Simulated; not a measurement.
The cell below belongs to a search over invented structures; it isn't taken from experiment.

Input and command of a plane-wave DFT calculation:

```yaml
crystal:
  lattice:
    - [5.3369632314, 0.0, 0.0]
    - [0.0, 5.3369632314, 0.0]
    - [0.0, 0.0, 6.0259417855]
  atoms:
    - { symbol: Ge, position: [0.5, 0.5, 0.0] }
    - { symbol: Ge, position: [0.0, 0.0, 0.0] }
    - { symbol: As, position: [0.8339594529, 0.3339594529, 0.2586797789] }
    - { symbol: As, position: [0.6660405471, 0.8339594529, 0.7413202211] }
    - { symbol: As, position: [0.1660405471, 0.6660405471, 0.2586797789] }
    - { symbol: As, position: [0.3339594529, 0.1660405471, 0.7413202211] }
basis:
  ecutwfc: 420
kpoints:
  mp_grid: { grid: [6, 6, 6] }
hamiltonian:
  xc: pbe
scf:
  occupations: { method: gaussian, width: 0.02 }
output:
  forces: true
  stress: true
  eigenvalues: true
relax:
  adjacent_minimum: "off"
  f_tol: 0.01
  max_steps: 30
  cell: { stress_tol: 0.1, fix: [volume] }
```

```bash
dft run input.yaml --threads 1 --pin off --max-ram 2560MiB --backend cpu --events-out ev --progress --plain --runs-dir out
```

Processor: Intel(R) Xeon(R) Processor @ 2.70GHz, 1 thread, on a host shared with other jobs.

Problem. How long does it run, and how much memory does it take?

Solution. About 2.3 min, peak memory 0.58 GiB. It solves 53 bands at 40 k points (after reduction by symmetry) with about 3381 plane waves, in 32 SCF iterations over 5 ionic steps.
